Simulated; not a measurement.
## Quadrupolar parameters in KAlH4 at a changed volume

The cell is a computed structure from the Materials Project (it need not be an observed phase), relaxed with PBE at fixed cell and then changed (volume scaled by 0.95, ions relaxed).

Space group Pnma (No. 62); a = 8.6194, b = 5.6232, c = 7.1481 Å.

```
site  Wyckoff  site symmetry       x       y       z
   K       4c            .m.  0.8266  0.7500  0.8356
  Al       4c            .m.  0.5725  0.2500  0.8208
  H9       8d              1  0.9171  0.9830  0.1853
 H17       4c            .m.  0.7225  0.2500  0.9592
 H21       4c            .m.  0.0909  0.7500  0.4343
```

One atom of each set is listed.

The numbers come from a DFT calculation (PBE, plane waves and PAW, scalar-relativistic, 420 eV cutoff, Γ-centred 4×5×4 k-points, Fermi–Dirac smearing 0.02 eV).

C_Q = eQV_zz/h, which is 24.18 MHz for Q = 1 b and V_zz = 10²¹ V/m²; η = (V_xx − V_yy)/V_zz.

⁴¹K: I = 3/2, Q = 73.40 mb; ²⁷Al: I = 5/2, Q = 146.6 mb; 2H: I = 1, Q = 2.858 mb. Quadrupole moments are those of Pyykkö's year-2017 table.

| site | atoms | first shell | V_zz (10²¹ V/m²) | η | C_Q (MHz) |
| --- | --- | --- | --- | --- | --- |
| K | 4 | 10 H at 2.61–3.08 Å | -0.66 | 0.63 | -1.17 |
| Al | 4 | 4 H at 1.63 Å | -0.37 | 0.66 | -1.31 |
| H9 | 8 | 1 Al at 1.63 Å; also 3 K at 2.68–2.93 Å | 0.85 | 0.04 | 0.059 |
| H17 | 4 | 1 Al at 1.63 Å; also 3 K at 2.72–3.08 Å | 0.87 | 0.04 | 0.060 |
| H21 | 4 | 1 Al at 1.63 Å; also 1 K at 2.61 Å, 2 Al at 3.32 Å | 1.00 | 0.00 | 0.069 |

At H9, H17 and H21 V_zz points along its bond to Al (within 3°) in each case.

Time and hardware: the run behind this (24 atoms in its input) needed 77 s of wall time on one thread of Arm Neoverse V1, with a peak memory of 0.76 GiB. Command: `dft run input.yaml --threads 1 --pin off --max-ram 3072MiB --backend cpu --events-out ev --progress --plain --runs-dir out`. The host was shared, so the time is rough. The program was a development build.
